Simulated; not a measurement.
**Hf₂C: a two-dimensional sheet**

The cell was found from a structure generator's guess, not taken from experiment.

Theory: DFT PBE, scalar-relativistic, plane waves, PAW. Plane waves to 420 eV, a k mesh through Γ of 14×14×1 on the computed 3-atom cell and Gaussian smearing (0.10 eV); no spin polarisation.

Only a and b repeat, and vacuum parts the sheet from its images along c.

```
Hf C
1.0
     3.23934    0.00000    0.00000
     0.00000    3.23934    0.00000
     0.00000    0.00000   29.66658
Hf C
2 1
Cartesian
  0.0000 1.6197 7.1750
  1.6197 0.0000 9.8250
  1.6197 1.6197 8.5000
```

The zero of energy is the elements' standard structures at the same level; no fitted shifts are applied.

- Layer group: p-4m2 (No. 59)
- In-plane cell: a = 3.239 Å, b = 3.239 Å, γ = 90.0°
- Area per atom: 3.50 Å²
- Thickness between the outermost nuclei: 2.65 Å
- Energy over the elements: +0.72 eV/atom
- Band gap over mesh and path: none (metal or semimetal)
- Density of states at the Fermi level: 3.6 states/eV per cell
- Löwdin character within 0.5 eV of the Fermi level: Hf 5d 77 %, Hf 6s 12 %, unprojected 6 %
- Bader charges (e): Hf1 0.96, Hf2 0.96, C3 -1.92

Levels along Γ–X–M–Γ, in eV from the Fermi level, sorted by energy at each point. Points in fractions of the primitive reciprocal vectors: Γ (0.000 0.000 0.000), X (0.000 0.500 0.000), M (0.500 0.500 0.000).
```
point  k (1/Å, with 2π)  band 26  band 27  band 28  band 29  band 30  band 31  band 32
    Γ             0.000    -2.10    -2.10    -1.56    -0.24    -0.03     0.84     3.76
    -             0.139    -2.09    -1.99    -1.50    -0.23     0.11     0.90     3.76
    -             0.277    -2.08    -1.72    -1.32    -0.23     0.48     1.08     3.54
    -             0.416    -2.05    -1.44    -1.05    -0.19     0.99     1.38     3.17
    -             0.554    -2.04    -1.27    -0.64    -0.10     1.52     1.77     2.80
    -             0.693    -2.03    -1.14    -0.26     0.06     1.79     2.18     2.51
    -             0.831    -2.02    -0.99    -0.03     0.21     1.82     2.32     2.41
    X             0.970    -2.02    -0.91     0.12     0.15     1.87     2.26     2.41
    -             1.108    -2.18    -0.80     0.12     0.18     1.96     2.22     2.36
    -             1.247    -2.54    -0.55     0.12     0.28     1.97     2.14     2.36
    -             1.385    -2.53    -0.47     0.33     0.53     1.62     2.12     2.40
    -             1.524    -2.04    -0.55     0.38     1.18     1.46     2.07     2.41
    -             1.663    -1.66    -0.62     0.59     1.12     2.06     2.16     2.52
    -             1.801    -1.51    -0.66     0.98     1.13     1.95     2.33     2.41
    M             1.940    -1.49    -0.68     1.18     1.18     1.82     2.33     2.44
    -             2.136    -1.53    -0.63     0.63     1.37     1.85     2.23     2.55
    -             2.332    -1.82    -0.43    -0.09     1.46     1.70     1.79     2.19
    -             2.527    -2.54    -0.38    -0.20     0.72     1.38     1.63     2.23
    -             2.723    -2.84    -0.66    -0.43     0.00     1.69     1.70     2.06
    -             2.919    -2.59    -1.14    -1.09    -0.18     0.89     1.28     2.92
    -             3.115    -2.27    -1.76    -1.43    -0.23     0.24     0.96     3.65
    Γ             3.311    -2.10    -2.10    -1.56    -0.24    -0.03     0.84     3.76
```

The last run used a 14×14×1 mesh for its 3-atom cell and Gaussian smearing of 0.10 eV. These runs have no spin–orbit coupling, which can matter for Hf. The reference form of C is held partly by dispersion forces, which this level lacks.

Cost: one of the runs behind this, the PBE single point (3 atoms in its input), took 2.4 min of wall time on one thread of Arm Neoverse V1, with a peak memory of 0.69 GiB. Launch command: `dft run input.yaml --threads 1 --pin off --max-ram 2048MiB --backend cpu --events-out ev --progress --plain --runs-dir out`. The host was shared, and the program was a development build.
